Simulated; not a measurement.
Notes on K2SeCl6

```
K Se Cl
1.0
     0.00000    5.01199    5.01199
     5.01199    0.00000    5.01199
     5.01199    5.01199    0.00000
K Se Cl
2 1 6
Direct
  0.25000 0.25000 0.25000
  0.75000 0.75000 0.75000
  0.00000 0.00000 0.00000
  0.75500 0.24500 0.24500
  0.24500 0.75500 0.24500
  0.24500 0.75500 0.75500
  0.75500 0.24500 0.75500
  0.24500 0.24500 0.75500
  0.75500 0.75500 0.24500
```

The numbers come from plane-wave PAW DFT: PBE, no spin polarisation, 420 eV, 5×5×5 Γ-centred k points, cold occupations (width 0.0253 eV). Nothing was relaxed.

**Question.** Metal or insulator? Give the gap.

**Answer.** The gap is 2.33 eV, indirect (the least direct gap found is 2.57 eV).

**Question.** Is it stable against the elements?

**Answer.** -1.14 eV an atom against the elements' usual phases (free molecules for gases, crystals otherwise, with no correction for O₂ or N₂), so it is bound against them; other compounds may still compete. Relaxing would lower it.

**Question.** Which atom feels the largest force, and which way?

**Answer.** The largest is on Cl6 (and as large on other atoms): 0.31 eV/Å, components (0.31, 0.00, 0.00). It makes 0° with the line to a nearest neighbour, Se3 at 2.46 Å, pointing towards it.

**Question.** Is the cell too large or too small?

**Answer.** The pressure is -0.4 GPa (compression positive), so with the atoms held at these fractions the cell is close to zero pressure.

**Question.** What is the character of the valence top and the conduction bottom?

**Answer.** Within 0.7 eV of the edges, the states project mainly on Cl p (97 %) below the gap and on Se p (48 %) and Cl p (47 %) above it.

**Question.** Which element gives electrons and which takes them?

**Answer.** Bader charges in e: K +0.89, Se +1.19, Cl -0.49. In the mean Se gives up most and Cl takes most.

**Question.** What do density and ELF say about some of the short contacts?

**Answer.** Se–Cl at 2.46 Å: least valence density 0.50 e/Å³ and ELF 0.53 there. K–Cl at 3.54 Å: least valence density 0.03 e/Å³ and ELF 0.01 there, so no covalent bond. These are pseudo-fields; inside the PAW spheres they differ from the all-electron ones.

Origin: a known structure type with other elements, at an estimated volume, so it need not be a known compound.

Timing: the run behind this (9 atoms in its input) took 58 s of wall time on one thread (processor not recorded). The program was a development build.
